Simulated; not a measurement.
## What a trial cell of CaBeSe relaxes into

The calculation used DFT PBE, scalar-relativistic, plane waves, PAW. Cutoff 420 eV, Γ-centred k mesh, Gaussian smearing, no spin polarisation in the final step.

The start puts CaBeSe on the sites of a reported CrCoGe cell (P6_3/mmc, No. 194), with Ca in place of Cr, Be in place of Co, Se in place of Ge, at a guessed volume.

```xyz
6
Lattice="4.7894 0.0000 0.0000 -2.3947 4.1477 0.0000 0.0000 0.0000 6.0218" Properties=species:S:1:pos:R:3 pbc="T T T"
Ca    0.0000    0.0000    0.0000
Ca    0.0000    0.0000    3.0109
Be    0.0000    2.7651    1.5055
Be    2.3947    1.3826    4.5164
Se    0.0000    2.7651    4.5164
Se    2.3947    1.3826    1.5055
```

Cell and atoms relax at zero pressure; the relaxation can't lower the symmetry of the start.

The zero of energy is the elements' standard structures at the same level; no fitted shifts are applied.

What does it relax into?

It keeps P6_3/mmc (No. 194), but not the shape of the type it started on. Conventional cell: a = 3.825 Å, c = 9.208 Å. Around Ca lie 6 Be at 3.19 Å and 6 Se at 3.19 Å (next Ca at 3.83 Å); Be has 3 Se at 2.21 Å; Se is coordinated by 3 Be at 2.21 Å.

```cif
data_structure
_symmetry_space_group_name_H-M 'P6_3/mmc'
_symmetry_Int_Tables_number 194
_cell_length_a 3.8253
_cell_length_b 3.8253
_cell_length_c 9.2082
_cell_angle_alpha 90.000
_cell_angle_beta 90.000
_cell_angle_gamma 120.000
_cell_volume 116.69
loop_
_atom_site_label
_atom_site_type_symbol
_atom_site_symmetry_multiplicity
_atom_site_Wyckoff_symbol
_atom_site_fract_x
_atom_site_fract_y
_atom_site_fract_z
_atom_site_occupancy
Ca1 Ca 2 a 0.00000 0.00000 0.00000 1
Be1 Be 2 c 0.33333 0.66667 0.25000 1
Se1 Se 2 d 0.33333 0.66667 0.75000 1
```

What are its volume, energy, density and gap?

The volume per atom is 19.45 Å³ and the density is 3.64 g/cm³. The energy over the elements is -0.46 eV/atom and the gap on the 12×12×6 mesh is 0 eV (a metal).

The final run used a 12×12×6 mesh on its 6-atom cell and 0.10 eV smearing. For metals, differences of a few meV/atom aren't resolved. A structure relaxed within its symmetry needn't be a true minimum.

Cost: 2 runs of about 6.5 core-minutes in all, on Arm Neoverse V2 (shared hosts).